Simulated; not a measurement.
Structure relaxation of BiPt₃

Theory: DFT PBE, scalar-relativistic, plane waves, PAW. Cutoff 420 eV, Γ-centred k mesh, Gaussian smearing, no spin polarisation in the final step.

The start puts BiPt₃ on the BiF3 (D0_3) structure type (Fm-3m, No. 225), with Pt in place of F, at a guessed volume.

```xyz
4
Lattice="0.0000 3.3946 3.3946 3.3946 0.0000 3.3946 3.3946 3.3946 0.0000" Properties=species:S:1:pos:R:3 pbc="T T T"
Bi    0.0000    0.0000    0.0000
Pt    3.3946    3.3946    3.3946
Pt    1.6973    1.6973    1.6973
Pt    5.0920    5.0920    5.0920
```

Cell and atoms relax at zero pressure; the relaxation can't lower the symmetry of the start. After a coarse first stage the cell is made exact in the group found at 0.06 Å.

Energies over the elements count from the elements' standard structures at the same level, with no empirical corrections.

Which crystal results?

It keeps Fm-3m (No. 225). The result has the BiF3 (D0_3) structure. Conventional cell: a = 6.635 Å. Around Bi lie 8 Pt at 2.87 Å and 6 Pt at 3.32 Å; Pt on Wyckoff site b (1 atom of the primitive cell) has 8 Pt at 2.87 Å and 6 Bi at 3.32 Å; Pt on Wyckoff site c (2 atoms of the primitive cell) has 4 Bi at 2.87 Å, 4 Pt at 2.87 Å and 6 Pt at 3.32 Å.

```
Bi Pt
1.0
     0.00000    3.31766    3.31766
     3.31766    0.00000    3.31766
     3.31766    3.31766    0.00000
Bi Pt
1 3
Direct
  0.00000 0.00000 0.00000
  0.50000 0.50000 0.50000
  0.25000 0.25000 0.25000
  0.75000 0.75000 0.75000
```

What are its volume, energy, density and gap?

The volume per atom is 18.26 Å³, the density is 18.06 g/cm³ and the energy over the elements is 0.04 eV/atom. The gap on the 12×12×12 mesh is 0 eV (a metal).

The final run used a 12×12×12 mesh on its 4-atom cell and 0.10 eV smearing. The k mesh leaves about 4 meV/atom of noise in metals. Spin–orbit coupling is left out. Symmetry constrained the relaxation, so the result can be a saddle point.

Cost: 3 runs of about 0.85 core-minutes in all, on Arm Neoverse V2 (shared hosts).